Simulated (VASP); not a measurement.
# Sc: energy at fixed spin moment

Sc, I4/mmm (no. 139), 1 atom in the cell. PBE, fixed spin moment; PAW potentials Sc_sv (PBE set).

Volume against the source cell: 1.

## Input

INCAR.step1:
```
SYSTEM = Sc
ALGO = Normal
EDIFF = 1E-7
ENCUT = 600
GGA = PE
ISIF = 2
ISMEAR = -5
ISPIN = 2
LASPH = .TRUE.
LCHARG = .FALSE.
LMAXMIX = 4
LORBIT = 11
LREAL = .FALSE.
LWAVE = .FALSE.
MAGMOM = 0
NELM = 200
NUPDOWN = 0.0
PREC = Accurate
SIGMA = 0.05
```

INCAR.step2, as INCAR.step1 but for:
```
- MAGMOM = 0
- NUPDOWN = 0.0
+ MAGMOM = 0.208
+ NUPDOWN = 0.21
```

INCAR.step3 to INCAR.step6 change the same tags again: MAGMOM = 0.416, 0.624, 0.832, 1.04; NUPDOWN = 0.42, 0.62, 0.83, 1.04.

INCAR.step7, as INCAR.step6 but for:
```
- NUPDOWN = 1.04
```

KPOINTS:
```
Automatic mesh
0
Gamma
  21 21 20
  0 0 0
```

POSCAR:
```
Sc
1.0
   -1.9172054859      1.9172054859      1.7176030000
    1.9172054859     -1.9172054859      1.7176030000
    1.9172054859      1.9172054859     -1.7176030000
Sc
1
Direct
    0.0000000000      0.0000000000      0.0000000000
```

Commands (each step's output is kept before the next begins):
```
cat potpaw_PBE.64/Sc_sv/POTCAR > POTCAR
cp INCAR.step1 INCAR
mpirun -np 4 vasp_std > vasp.out
rm WAVECAR CHG
cp INCAR.step2 INCAR
mpirun -np 4 vasp_std > vasp.out
rm WAVECAR CHG
cp INCAR.step3 INCAR
mpirun -np 4 vasp_std > vasp.out
rm WAVECAR CHG
cp INCAR.step4 INCAR
mpirun -np 4 vasp_std > vasp.out
rm WAVECAR CHG
cp INCAR.step5 INCAR
mpirun -np 4 vasp_std > vasp.out
rm WAVECAR CHG
cp INCAR.step6 INCAR
mpirun -np 4 vasp_std > vasp.out
rm WAVECAR CHG
cp INCAR.step7 INCAR
mpirun -np 4 vasp_std > vasp.out
```

## Result

- Moment at the minimum, by a parabola in the squared moment through the lowest point and its neighbours (muB per cell): 0.19
- Energy there by the same parabola, against the smallest moment (meV/atom): -0.1
- Moment left free (muB per cell): 0.14
- Energy at the first moment above zero (meV/atom): -0.1

Energy at fixed total moment:

| Moment (muB per cell) | Energy (meV/atom) | Pressure (GPa) |
|---|---|---|
| 0.00 | 0.0 | -0.8 |
| 0.21 | -0.1 | -0.7 |
| 0.42 | 1.3 | -0.7 |
| 0.62 | 5.9 | -0.6 |
| 0.83 | 18.8 | -0.3 |
| 1.04 | 48.4 | 0.3 |

VASP 6.6.1 took 3025 s on 4 cores (Intel Xeon Platinum 8488C (Sapphire Rapids)), a shared host.
